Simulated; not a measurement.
# PbClF: a trial structure relaxed

Aim: relax a trial structure of PbClF and see where it ends.

Program: an electronic-structure code. Level of theory: DFT PBE, scalar-relativistic, plane waves, PAW. These are calculated values, not measurements.

## (1) The system as given

Symmetry: P4/nmm, No. 129, tetragonal system. The conventional cell has a = 4.401 Å, b = 4.401 Å, c = 6.968 Å, α = 90.00°, β = 90.00°, γ = 90.00°. Pb (site symmetry -4m2) is surrounded by 4 F at 2.21 Å and 4 Cl at 2.60 Å. Around Cl (site symmetry 4mm) lie 1 F at 1.58 Å and 4 Pb at 2.60 Å. F (site symmetry 4mm) is surrounded by 1 Cl at 1.58 Å and 4 Pb at 2.21 Å.

Structure file:

```
CELL_PARAMETERS angstrom
4.40133 0.00000 0.00000
0.00000 4.40133 0.00000
0.00000 0.00000 6.96821
ATOMIC_POSITIONS crystal
Pb 0.00000 0.00000 0.50000
Pb 0.50000 0.50000 0.50000
Cl 0.50000 0.00000 0.30120
Cl 0.00000 0.50000 0.69880
F 0.50000 0.00000 0.52797
F 0.00000 0.50000 0.47203
```

The cell is invented: random cell by space group and Wyckoff sites (P4/nmm, No. 129). Its size is a rough estimate.

## (2) Probe: one point on a coarse mesh

The input, input.yaml:

```yaml
crystal:
  lattice:
    - [4.40132592, 0.0, 0.0]
    - [0.0, 4.40132592, 0.0]
    - [0.0, 0.0, 6.96820756]
  atoms:
    - { symbol: Pb, position: [0.0, 0.0, 0.5] }
    - { symbol: Pb, position: [0.5, 0.5, 0.5] }
    - { symbol: Cl, position: [0.5, 0.0, 0.3012046] }
    - { symbol: Cl, position: [0.0, 0.5, 0.6987954] }
    - { symbol: F, position: [0.5, 0.0, 0.52797366] }
    - { symbol: F, position: [0.0, 0.5, 0.47202634] }
basis:
  ecutwfc: 420
kpoints:
  mp_grid: { grid: [4, 4, 4] }
hamiltonian:
  xc: pbe
scf:
  occupations: { method: gaussian, width: 0.1 }
  lower_state_search: "off"
output:
  forces: true
  stress: true
  eigenvalues: true
```

The run is started by

```bash
> dft run input.yaml --threads 1 --pin off --max-ram 2560MiB --backend cpu --events-out ev --progress --plain --runs-dir out
```

What it wrote (excerpt; [...] marks lines left out):

```text
Warning: RAYON_NUM_THREADS=1 ignored (pool sized by the plan → 1); use --threads N
[...]
Pseudopotentials: kind: paw
Pseudopotential: Pb, paw, valence charge 14, recommended cutoff 420 eV (normal), Pb.paw
Pseudopotential: Cl, paw, valence charge 7, recommended cutoff 420 eV (normal), Cl.paw
Pseudopotential: F, paw, valence charge 7, recommended cutoff 420 eV (normal), F.paw
Functional definition: PBE
[...]
Crystal: 6 atoms, lattice volume = 134.986 Å³
Basis set: ecut = 420 eV, 2663 PW (Γ), exchange–correlation on 60×60×96 points (8 copies of the dense FFT grid, shifted against one another)
Bands: 34, of which v1, the nominal top of the filled ones, is band 28 counted from 1 (27 counted from 0)
Symmetry: 16 space group operations
[...]
SCF converged after 7 iterations
Free energy (F): -27570.488538 eV
[...]
E sigma→0 (E₀):  -27570.486322 eV
Entropy (-TS):   -0.004432 eV (-0.739 meV/atom)
Fermi energy:    8.218209 eV
[...]
--- Forces (eV/Å), atoms counted from 1 ---
  atom   1  Pb     0.00000000     0.00000000    -0.00000000
  atom   2  Pb    -0.00000000     0.00000000     0.00000000
  atom   3  Cl     0.00000000     0.00000000   -21.73915605
  atom   4  Cl    -0.00000000     0.00000000    21.73915605
  atom   5  F      0.00000000     0.00000000    19.42330279
  atom   6  F      0.00000000     0.00000000   -19.42330279
[...]
--- Stress (GPa, compression-positive) ---
       60.089243      -0.000000      -0.000000
       -0.000000      60.089243      -0.000000
       -0.000000      -0.000000      79.816879
  P = ⅓ Tr σ = 66.6651 GPa (666.651 kbar)
--- Band table (eV; the first three rows and the last of 18) ---
[...]
```

Run time: 9.3 s. Hardware: 1 thread of Intel Xeon at 2.50GHz (Skylake/Cascade Lake), shared host; peak memory 0.41 GiB.

From the probe: pressure 66.7 GPa, largest force 21.74 eV/Å, gap on this mesh none (metal). A guess like this is first relaxed loosely on the coarse mesh.

## (3) A loose first relaxation

input.yaml, as its differences from that of step 2:

```diff
@@ -25 +25,6 @@
   eigenvalues: true
+relax:
+  adjacent_minimum: "off"
+  f_tol: 0.04
+  max_steps: 70
+  cell: { stress_tol: 0.4 }
```

The run is started by

```bash
> dft run input.yaml --threads 1 --pin off --max-ram 2560MiB --backend cpu --events-out ev --progress --plain --runs-dir out
```

What it wrote:

```text
Warning: RAYON_NUM_THREADS=1 ignored (pool sized by the plan → 1); use --threads N
Engine: dft, x86_64-unknown-linux-gnu
[... 5 set-up lines as earlier in the session ...]
  parameter kappa = 0.804
  parameter beta = 0.06672455060314922
  exchange = pbe_x(kappa = kappa, mu = beta*pi^2/3)
  correlation = pbe_c(beta = beta)
Crystal: 6 atoms, lattice volume = 134.986 Å³
Basis set: ecut = 420 eV, 2663 PW (Γ), exchange–correlation on 60×60×96 points (8 copies of the dense FFT grid, shifted against one another)
Bands: 34, of which v1, the nominal top of the filled ones, is band 28 counted from 1 (27 counted from 0)
[... 1 set-up line as earlier in the session ...]
Space group: P4/nmm (ITA 129), of the structure as read, at distance tolerance 5.1e-5 Å
k-points: 18 of 64
Non-local potential: Pb, projectors of the file, l = 0: 2, l = 1: 2, l = 2: 2, l = 3: 2
Non-local potential: Cl, projectors of the file, l = 0: 2, l = 1: 2, l = 2: 2
Non-local potential: F, projectors of the file, l = 0: 2, l = 1: 2, l = 2: 1
PAW form: soft (Blöchl's): semilocal exchange-correlation on the pseudo side does not see the compensation charge
PAW one-centre angular grid: Pb, 590 points (default); XC on 64 Gauss nodes
PAW one-centre angular grid: Cl, 110 points (default); XC on 64 Gauss nodes
PAW one-centre angular grid: F, 110 points (default); XC on 64 Gauss nodes
Initial density: superposition of atomic densities (neutral atoms: chi_scale 0, normalization atom), corrected by the library's trained network
Initial wavefunctions: pseudopotential atomic-orbital guess
Functional: x = pbe(κ = 0.804, μ = 0.2195149727645171), c = pbe(β = 0.06672455060314922)
SCF iter   1: F=—  HF=-27570.501593 eV  |F-HF|=—  |Δ(HF+E_count)|=         —  Δρ=1.23e-2  dr2=1.17e-1  ethr=1.77e-3  ⟨swp⟩=11.2  Hψ=3542  notcnv=0
preconditioner: auto → LDOS  [insulator: Δε(μ)=0.114 eV  Ē_g=15.609 eV  σ=0.100 eV  W_gap=0.54  n_scr=36 (ndim 8)  ℏωp=23.0 eV  f_vac=0.337  D(μ)=1.01/eV (n_scr^D=2)  ε∞_Penn≈3.2  β→1.0]
SCF iter   2: F=—  HF=-27570.494838 eV  |F-HF|=—  |Δ(HF+E_count)|=   6.75e-3  Δρ=5.72e-3  dr2=3.74e-2  ethr=2.08e-4  ⟨swp⟩=2.1  Hψ=1337  notcnv=0  defer=27
SCF iter   3: F=—  HF=-27570.489255 eV  |F-HF|=—  |Δ(HF+E_count)|=   5.58e-3  Δρ=2.15e-3  dr2=5.80e-3  ethr=6.68e-5  ⟨swp⟩=2.1  Hψ=1194  notcnv=0  defer=27
SCF iter   4: F=—  HF=-27570.488059 eV  |F-HF|=—  |Δ(HF+E_count)|=   1.20e-3  Δρ=4.27e-4  dr2=2.55e-4  ethr=1.04e-5  ⟨swp⟩=2.2  Hψ=896  notcnv=0  defer=27
SCF iter   5: F=—  HF=-27570.488001 eV  |F-HF|=—  |Δ(HF+E_count)|=   5.85e-5  Δρ=1.28e-4  dr2=1.30e-5  ethr=4.56e-7  ⟨swp⟩=2.5  Hψ=1148  notcnv=0  defer=27
SCF iter   6: F=—  HF=-27570.488536 eV  |F-HF|=—  |Δ(HF+E_count)|=   5.36e-4  Δρ=3.55e-5  dr2=5.41e-7  ethr=2.33e-8  ⟨swp⟩=2.1  Hψ=1094  notcnv=0  defer=27
SCF iter   7: F=-27570.488538 eV  HF=-27570.488538 eV  |F-HF|=4.99e-8  |Δ(HF+E_count)|=   1.47e-6  Δρ=7.39e-6  dr2=3.05e-8  ethr=1.79e-10  ⟨swp⟩=12.5  Hψ=3583  notcnv=0
SCF 1 converged in 7 iterations: F = -27570.488538 eV  dr2 = 3.05e-8
relax step   1: F+E_penalty+E_count = -27570.48853794 eV  Δ(F+E_penalty+E_count) = +0.000e0 eV  max|allowed force component| = 2.174e1 eV/Å  Δτ_max = 0.0000 Å  P = +66.665 GPa  Ω = 134.986 Å³  (7 SCF iters, dr2 threshold 1.00e-7 eV, accepted)
Crystal: 6 atoms, lattice volume = 150.275 Å³
Basis set: ecut = 420 eV, 2887 PW (Γ), exchange–correlation on 60×60×96 points (8 copies of the dense FFT grid, shifted against one another)
Initial density: handed on by an earlier stage of this run
Initial wavefunctions: those handed on with the density
iter 1 solved again at ethr=1.31e-3 eV; its pass at ethr=3.10e-3 eV (dr2=7.32e-1 eV) is discarded
SCF iter   1: F=—  HF=-27580.881624 eV  |F-HF|=—  |Δ(HF+E_count)|=         —  Δρ=1.90e-2  dr2=7.29e-1  ethr=1.31e-3  ⟨swp⟩=1.0  Hψ=3926  notcnv=0
preconditioner: auto → Resta (q_TF=auto, 2.314 Å⁻¹)  ε∞=3.0  [insulator: Δε(μ)=0.552 eV  Ē_g=15.908 eV  σ=0.100 eV  W_gap=1.00  n_scr=36 (ndim 8)  ℏωp=22.7 eV  f_vac=0.339  D(μ)=0.00/eV (n_scr^D=0)  ε∞_Penn≈3.0]
SCF iter   2: F=—  HF=-27580.692632 eV  |F-HF|=—  |Δ(HF+E_count)|=   1.89e-1  Δρ=1.12e-2  dr2=9.92e-2  ethr=1.30e-3  ⟨swp⟩=2.4  Hψ=948  notcnv=0
SCF iter   3: F=—  HF=-27580.673721 eV  |F-HF|=—  |Δ(HF+E_count)|=   1.89e-2  Δρ=3.87e-3  dr2=2.57e-2  ethr=1.77e-4  ⟨swp⟩=2.0  Hψ=1262  notcnv=0  defer=19
SCF iter   4: F=—  HF=-27580.669096 eV  |F-HF|=—  |Δ(HF+E_count)|=   4.63e-3  Δρ=1.55e-3  dr2=2.27e-3  ethr=4.60e-5  ⟨swp⟩=2.0  Hψ=803  notcnv=0  defer=19
SCF iter   5: F=—  HF=-27580.669081 eV  |F-HF|=—  |Δ(HF+E_count)|=   1.52e-5  Δρ=3.24e-4  dr2=1.32e-4  ethr=4.05e-6  ⟨swp⟩=2.0  Hψ=1085  notcnv=0  defer=19
SCF iter   6: F=—  HF=-27580.669553 eV  |F-HF|=—  |Δ(HF+E_count)|=   4.72e-4  Δρ=9.21e-5  dr2=1.81e-5  ethr=2.36e-7  ⟨swp⟩=2.0  Hψ=831  notcnv=0  defer=19
SCF iter   7: F=—  HF=-27580.669575 eV  |F-HF|=—  |Δ(HF+E_count)|=   2.27e-5  Δρ=1.85e-5  dr2=7.78e-7  ethr=3.24e-8  ⟨swp⟩=2.1  Hψ=868  notcnv=0  defer=19
SCF iter   8: F=-27580.669577 eV  HF=-27580.669577 eV  |F-HF|=5.55e-8  |Δ(HF+E_count)|=   1.76e-6  Δρ=3.29e-6  dr2=2.53e-8  ethr=1.07e-9  ⟨swp⟩=10.6  Hψ=2975  notcnv=0
SCF 2 converged in 8 iterations: F = -27580.669577 eV  dr2 = 2.53e-8
relax step   2: F+E_penalty+E_count = -27580.66957719 eV  Δ(F+E_penalty+E_count) = -1.018e1 eV  max|allowed force component| = 1.431e1 eV/Å  Δτ_max = 0.1124 Å  P = +35.679 GPa  Ω = 150.275 Å³  energy of the carried Pulay correction = -1.340e-2 eV  (8 SCF iters, dr2 threshold 6.00e-7 eV, accepted)
Crystal: 6 atoms, lattice volume = 165.126 Å³
Basis set: ecut = 420 eV, 3209 PW (Γ), exchange–correlation on 60×60×96 points (8 copies of the dense FFT grid, shifted against one another)
iter 1 solved again at ethr=1.16e-3 eV; its pass at ethr=3.10e-3 eV (dr2=6.52e-1 eV) is discarded
SCF iter   1: F=—  HF=-27589.026442 eV  |F-HF|=—  |Δ(HF+E_count)|=         —  Δρ=1.91e-2  dr2=6.49e-1  ethr=1.16e-3  ⟨swp⟩=1.1  Hψ=3575  notcnv=0
preconditioner: auto → Resta (q_TF=auto, 2.278 Å⁻¹)  ε∞=3.0  [insulator: Δε(μ)=2.284 eV  Ē_g=15.202 eV  σ=0.100 eV  W_gap=1.00  n_scr=36 (ndim 8)  ℏωp=21.6 eV  f_vac=0.336  D(μ)=0.00/eV (n_scr^D=0)  ε∞_Penn≈3.0]
SCF iter   2: F=—  HF=-27588.868713 eV  |F-HF|=—  |Δ(HF+E_count)|=   1.58e-1  Δρ=9.76e-3  dr2=1.07e-1  ethr=1.16e-3  ⟨swp⟩=2.0  Hψ=916  notcnv=0
SCF iter   3: F=—  HF=-27588.856502 eV  |F-HF|=—  |Δ(HF+E_count)|=   1.22e-2  Δρ=4.23e-3  dr2=2.47e-2  ethr=1.91e-4  ⟨swp⟩=2.0  Hψ=1311  notcnv=0  defer=19
SCF iter   4: F=—  HF=-27588.852444 eV  |F-HF|=—  |Δ(HF+E_count)|=   4.06e-3  Δρ=1.47e-3  dr2=2.17e-3  ethr=4.41e-5  ⟨swp⟩=2.1  Hψ=1056  notcnv=0  defer=19
SCF iter   5: F=—  HF=-27588.852615 eV  |F-HF|=—  |Δ(HF+E_count)|=   1.71e-4  Δρ=2.16e-4  dr2=8.92e-5  ethr=3.87e-6  ⟨swp⟩=2.0  Hψ=1066  notcnv=0  defer=19
SCF iter   6: F=—  HF=-27588.853728 eV  |F-HF|=—  |Δ(HF+E_count)|=   1.11e-3  Δρ=7.13e-5  dr2=1.19e-5  ethr=1.59e-7  ⟨swp⟩=2.2  Hψ=893  notcnv=0  defer=19
SCF iter   7: F=—  HF=-27588.853737 eV  |F-HF|=—  |Δ(HF+E_count)|=   8.70e-6  Δρ=1.89e-5  dr2=8.65e-7  ethr=2.13e-8  ⟨swp⟩=2.0  Hψ=867  notcnv=0  defer=19
SCF iter   8: F=-27588.853737 eV  HF=-27588.853737 eV  |F-HF|=2.74e-8  |Δ(HF+E_count)|=   4.13e-7  Δρ=5.44e-6  dr2=4.82e-8  ethr=1.07e-9  ⟨swp⟩=10.5  Hψ=2966  notcnv=0
SCF 3 converged in 8 iterations: F = -27588.853737 eV  dr2 = 4.82e-8
relax step   3: F+E_penalty+E_count = -27588.85373705 eV  Δ(F+E_penalty+E_count) = -8.184e0 eV  max|allowed force component| = 5.414e0 eV/Å  Δτ_max = 0.1946 Å  P = +12.968 GPa  Ω = 165.126 Å³  energy of the carried Pulay correction = -2.511e-2 eV  (8 SCF iters, dr2 threshold 6.00e-7 eV, accepted)
[... from here on, the SCF cycles and remarks between the steps are left out ...]
relax step   4: F+E_penalty+E_count = -27591.23840787 eV  Δ(F+E_penalty+E_count) = -2.385e0 eV  max|allowed force component| = 1.754e0 eV/Å  Δτ_max = 0.2000 Å  P = +5.949 GPa  Ω = 167.946 Å³  energy of the carried Pulay correction = -2.721e-2 eV  (7 SCF iters, dr2 threshold 6.00e-7 eV, accepted)
relax step   5: F+E_penalty+E_count = -27591.77194505 eV  Δ(F+E_penalty+E_count) = -5.335e-1 eV  max|allowed force component| = 7.108e-1 eV/Å  Δτ_max = 0.1990 Å  P = +3.708 GPa  Ω = 160.340 Å³  energy of the carried Pulay correction = -2.146e-2 eV  (7 SCF iters, dr2 threshold 6.00e-7 eV, accepted)
relax step   6: F+E_penalty+E_count = -27591.95469537 eV  Δ(F+E_penalty+E_count) = -1.828e-1 eV  max|allowed force component| = 1.516e-1 eV/Å  Δτ_max = 0.0768 Å  P = -0.907 GPa  Ω = 167.846 Å³  energy of the carried Pulay correction = -2.713e-2 eV  (7 SCF iters, dr2 threshold 6.00e-7 eV, accepted)
relax step   7: F+E_penalty+E_count = -27592.00188875 eV  Δ(F+E_penalty+E_count) = -4.719e-2 eV  max|allowed force component| = 9.526e-2 eV/Å  Δτ_max = 0.0755 Å  P = -0.114 GPa  Ω = 159.646 Å³  energy of the carried Pulay correction = -2.092e-2 eV  (7 SCF iters, dr2 threshold 6.00e-7 eV, accepted)
relax step   8: F+E_penalty+E_count = -27592.01364679 eV  Δ(F+E_penalty+E_count) = -1.176e-2 eV  max|allowed force component| = 5.782e-2 eV/Å  Δτ_max = 0.0522 Å  P = +0.127 GPa  Ω = 155.035 Å³  energy of the carried Pulay correction = -1.728e-2 eV  (6 SCF iters, dr2 threshold 5.67e-7 eV, accepted)
relax step   9: F+E_penalty+E_count = -27592.01491658 eV  Δ(F+E_penalty+E_count) = -1.270e-3 eV  max|allowed force component| = 4.253e-2 eV/Å  Δτ_max = 0.0277 Å  P = -0.083 GPa  Ω = 154.062 Å³  energy of the carried Pulay correction = -1.650e-2 eV  (6 SCF iters, dr2 threshold 2.09e-7 eV, accepted)
relax step  10: F+E_penalty+E_count = -27592.01580601 eV  Δ(F+E_penalty+E_count) = -8.894e-4 eV  max|allowed force component| = 8.596e-3 eV/Å  Δτ_max = 0.0047 Å  P = +0.029 GPa  Ω = 153.629 Å³  energy of the carried Pulay correction = -1.615e-2 eV  (6 SCF iters, dr2 threshold 1.13e-7 eV, accepted)
relax step  11: F+E_penalty+E_count = -27592.10367305 eV  Δ(F+E_penalty+E_count) = -8.787e-2 eV  max|allowed force component| = 1.626e-2 eV/Å  Δτ_max = 0.0000 Å  P = +0.906 GPa  Ω = 153.629 Å³  stress off target by 1.21e0 GPa  SCF on the basis re-selected at this cell (its energy is not comparable with the rows above)  (6 SCF iters)
relax step  12: F+E_penalty+E_count = -27592.11156866 eV  Δ(F+E_penalty+E_count) = -7.896e-3 eV  max|allowed force component| = 1.241e-2 eV/Å  Δτ_max = 0.0294 Å  P = +0.302 GPa  Ω = 157.717 Å³  energy of the carried Pulay correction = -4.882e-3 eV  (6 SCF iters, dr2 threshold 6.00e-7 eV, accepted)
iter 1 solved again at ethr=9.29e-8 eV; its pass at ethr=3.10e-3 eV (dr2=5.20e-5 eV) is discarded
SCF iter   1: F=—  HF=-27592.116546 eV  |F-HF|=—  |Δ(HF+E_count)|=         —  Δρ=1.73e-4  dr2=6.96e-6  ethr=9.29e-8  ⟨swp⟩=3.9  Hψ=4642  notcnv=0
preconditioner: auto → Resta (q_TF=auto, 2.296 Å⁻¹)  ε∞=3.4  [insulator: Δε(μ)=2.809 eV  Ē_g=14.369 eV  σ=0.100 eV  W_gap=1.00  n_scr=36 (ndim 8)  ℏωp=22.1 eV  f_vac=0.229  D(μ)=0.00/eV (n_scr^D=0)  ε∞_Penn≈3.4]
SCF iter   2: F=—  HF=-27592.116656 eV  |F-HF|=—  |Δ(HF+E_count)|=   1.10e-4  Δρ=7.58e-5  dr2=2.69e-6  ethr=1.24e-8  ⟨swp⟩=2.0  Hψ=1116  notcnv=0
SCF iter   3: F=—  HF=-27592.116691 eV  |F-HF|=—  |Δ(HF+E_count)|=   3.49e-5  Δρ=3.96e-5  dr2=3.49e-7  ethr=4.80e-9  ⟨swp⟩=2.0  Hψ=783  notcnv=0
SCF iter   4: F=—  HF=-27592.116701 eV  |F-HF|=—  |Δ(HF+E_count)|=   9.89e-6  Δρ=1.97e-6  dr2=6.37e-9  ethr=6.24e-10  ⟨swp⟩=2.1  Hψ=1102  notcnv=0
SCF iter   5: F=-27592.116701 eV  HF=-27592.116701 eV  |F-HF|=1.77e-9  |Δ(HF+E_count)|=   5.99e-9  Δρ=6.86e-7  dr2=1.45e-9  ethr=6.86e-12  ⟨swp⟩=5.2  Hψ=2238  notcnv=0
SCF 13 converged in 5 iterations: F = -27592.116701 eV  dr2 = 1.45e-9
relax step  13: F+E_penalty+E_count = -27592.11670102 eV  Δ(F+E_penalty+E_count) = -5.132e-3 eV  max|allowed force component| = 1.271e-2 eV/Å  Δτ_max = 0.0000 Å  P = +0.320 GPa  Ω = 157.717 Å³  stress off target by 3.98e-1 GPa  SCF on the basis re-selected at this cell (its energy is not comparable with the rows above)  (5 SCF iters)
basis re-selected at this cell: Δ(F+E_penalty+E_count) = -5.132e-3 eV, ΔP = +0.018 GPa vs the last step (what re-selecting the basis moved, of the pressure what is left beyond the Pulay correction that the steps carried, after the strain that the cell walked since its last selection, with what the two solves' SCF thresholds leave and, on support functions, any second-order correction that the steps lacked; it is no measure of the basis error at this ecutwfc). This SCF's stress stands 3.98e-1 GPa from its target on what of the cell is left free (relax.cell.stress_tol is 4.00e-1 GPa) and its largest allowed force component is 1.27e-2 eV/Å (relax.f_tol is 4.00e-2 eV/Å): within both
SCF converged after 5 iterations
Free energy (F): -27592.116701 eV
Harris-Foulkes:  -27592.116701 eV  (|F-HF|=1.77e-9)
Internal energy: -27592.116701 eV  (E = F + TS)
E sigma→0 (E₀):  -27592.116701 eV
Fermi energy:    4.030315 eV
--- Per-component energies (eV) ---
  E_band       = -367.207993
  E_kinetic    = 1303.582789
  E_local      = -5668.109127  (includes V_loc(G=0)·N_el)
  E_nonlocal   = 903.808420
  E_hartree    = 2294.005704
  E_xc         = -816.176486
  E_vxc        = -713.632740  (∫ρ·V_xc dr)
  E_paw        = -22522.161806  (= ΣΔE_a)
  E_vpaw       = -780.874307  (= ΣTr[D̂ρ^β])
  E_aug_tail   = 0.004374  (compensation charges beyond the density's cutoff)
  E_ewald      = -3087.070568
  E_smearing   = -0.000000  (= −TS)
  E_closure    = 0.000000  (closes the sum)
  Σ components = -27592.116701   (vs F -27592.116701, Δ=0.00e0)
--- Forces (eV/Å), atoms counted from 1 ---
  atom   1  Pb    -0.00000000     0.00000000     0.00000000
  atom   2  Pb     0.00000000    -0.00000000    -0.00000000
  atom   3  Cl     0.00000000     0.00000000     0.00490118
  atom   4  Cl    -0.00000000    -0.00000000    -0.00490118
  atom   5  F      0.00000000    -0.00000000     0.01270630
  atom   6  F     -0.00000000     0.00000000    -0.01270630
  max |Σ_I F_I| component: 1.73e-18 eV/Å
--- Stress (GPa, compression-positive) ---
        0.398097      -0.000000      -0.000000
       -0.000000       0.398097       0.000000
       -0.000000       0.000000       0.163934
  P = ⅓ Tr σ = 0.3200 GPa (3.200 kbar)
--- Band table (eV; the first three rows and the last of 18) ---
  k-point 0: bands = ["-18.3744", "-18.3390", "-13.1710", "-12.9650", "-12.9443", "-12.9443", "-12.9174", "-12.8460", "-12.8460", "-12.8179", "-12.7989", "-12.7328", "-10.4006", "-10.1630", "-4.4486", "-2.0272", "-1.2289", "-1.2289", "-0.1384", "-0.1384", "0.1407", "0.7274", "1.5686", "1.5686", "1.6439", "1.6439", "1.9644", "2.2920", "6.1887", "6.6564", "6.6564", "6.9375", "10.4048", "10.6813"]
  k-point 1: bands = ["-18.3742", "-18.3390", "-13.1710", "-12.9649", "-12.9444", "-12.9444", "-12.9179", "-12.8460", "-12.8460", "-12.8179", "-12.7989", "-12.7328", "-10.3859", "-10.1815", "-4.4383", "-2.0255", "-1.2199", "-1.2199", "-0.1400", "-0.1400", "0.2005", "0.7596", "1.5018", "1.5018", "1.6899", "1.6899", "1.7652", "2.4031", "5.9736", "6.6941", "6.6941", "6.8606", "10.6167", "10.6167"]
  k-point 2: bands = ["-18.3740", "-18.3391", "-13.1710", "-12.9648", "-12.9444", "-12.9444", "-12.9184", "-12.8460", "-12.8460", "-12.8179", "-12.7989", "-12.7328", "-10.3679", "-10.2032", "-4.4281", "-2.0239", "-1.2108", "-1.2108", "-0.1414", "-0.1414", "0.2700", "0.7959", "1.4576", "1.4576", "1.5928", "1.7133", "1.7133", "2.4776", "5.7737", "6.7322", "6.7322", "6.7882", "10.5543", "10.5543"]
  k-point 17: bands = ["-18.3167", "-18.3167", "-13.0678", "-13.0678", "-12.9484", "-12.9484", "-12.9104", "-12.9104", "-12.8288", "-12.8288", "-12.8030", "-12.8030", "-10.1477", "-10.1477", "-4.5892", "-4.5892", "-0.4284", "-0.4284", "-0.3814", "-0.3814", "1.2298", "1.2298", "1.2539", "1.2539", "1.7191", "1.7191", "2.6259", "2.6259", "5.6531", "5.6531", "8.4604", "8.4604", "10.4633", "10.4633"]
--- Relaxed structure (11 steps of the walk, 11 accepted, 2 SCFs on fresh bases) ---
  F+E_penalty+E_count = -27592.11670102 eV   max|allowed force component| = 1.271e-2 eV/Å   (the final SCF, on the basis selected at the relaxed cell)
  cell:  # Å, volume = 157.7168 Å³
    - [4.857506012112249, -1.1257306342325537e-33, 2.0653051080588865e-34]
    - [-1.290975497973112e-33, 4.857506012112249, -2.5612953879786543e-33]
    - [-1.2427197916224518e-33, -4.055059363998654e-33, 6.684228873378505]
  atoms:
    - { symbol: Pb, position: [1.0738460007742593e-33, -7.949360706065318e-34, 0.49999999999999994] }
    - { symbol: Pb, position: [0.49999999999999994, 0.49999999999999994, 0.49999999999999994] }
    - { symbol: Cl, position: [0.49999999999999994, 8.241080365003493e-34, 0.21865958427453916] }
    - { symbol: Cl, position: [-7.875087509791572e-33, 0.49999999999999994, 0.7813404157254606] }
    - { symbol: F, position: [0.49999999999999994, 8.022290620799849e-35, 0.6493065342923485] }
    - { symbol: F, position: [5.9930865939569653e-33, 0.49999999999999994, 0.35069346570765136] }
```

Run time: 2.9 min. Hardware: 1 thread of Intel Xeon at 2.50GHz (Skylake/Cascade Lake), shared host; peak memory 0.45 GiB.

Step by step:

```
step  energy from step 1 (eV/cell)  largest force component (eV/Å)  pressure (GPa)  volume (Å³)
   1                        0.0000                         21.7392           66.67       134.99
   2                      -10.1810                         14.3070           35.68       150.28
   3                      -18.3652                          5.4142           12.97       165.13
   4                      -20.7499                          1.7539            5.95       167.95
   5                      -21.2834                          0.7108            3.71       160.34
   6                      -21.4662                          0.1516           -0.91       167.85
   7                      -21.5134                          0.0953           -0.11       159.65
   8                      -21.5251                          0.0578            0.13       155.04
   9                      -21.5264                          0.0425           -0.08       154.06
  10                      -21.5273                          0.0086            0.03       153.63
  11                      -21.6151                          0.0163            0.91       153.63
  12                      -21.6230                          0.0124            0.30       157.72
  13                      -21.6282                          0.0127            0.32       157.72
```

Step 1 is the start. Steps 11, 13 each repeat the geometry before them on a plane-wave basis chosen anew, so the energy can jump there without any move.

|  | before | after | change |
| --- | --- | --- | --- |
| a (Å) | 4.401 | 4.858 | +10.4 % |
| b (Å) | 4.401 | 4.858 | +10.4 % |
| c (Å) | 6.968 | 6.684 | -4.1 % |
| volume (Å³/atom) | 22.50 | 26.29 | +16.8 % |
| shortest distance (Å) | 1.580 | 2.626 | +66.2 % |
| space group (0.01 Å) | P4/nmm | P4/nmm | same |

The end holds layers, chains or molecules that no bond joins, and this functional has no dispersion term, so the space between them comes out too large.

The run keeps the 16 symmetry operations of the start, so it could not have lowered the symmetry.

(Continued in part 2 of 2.)
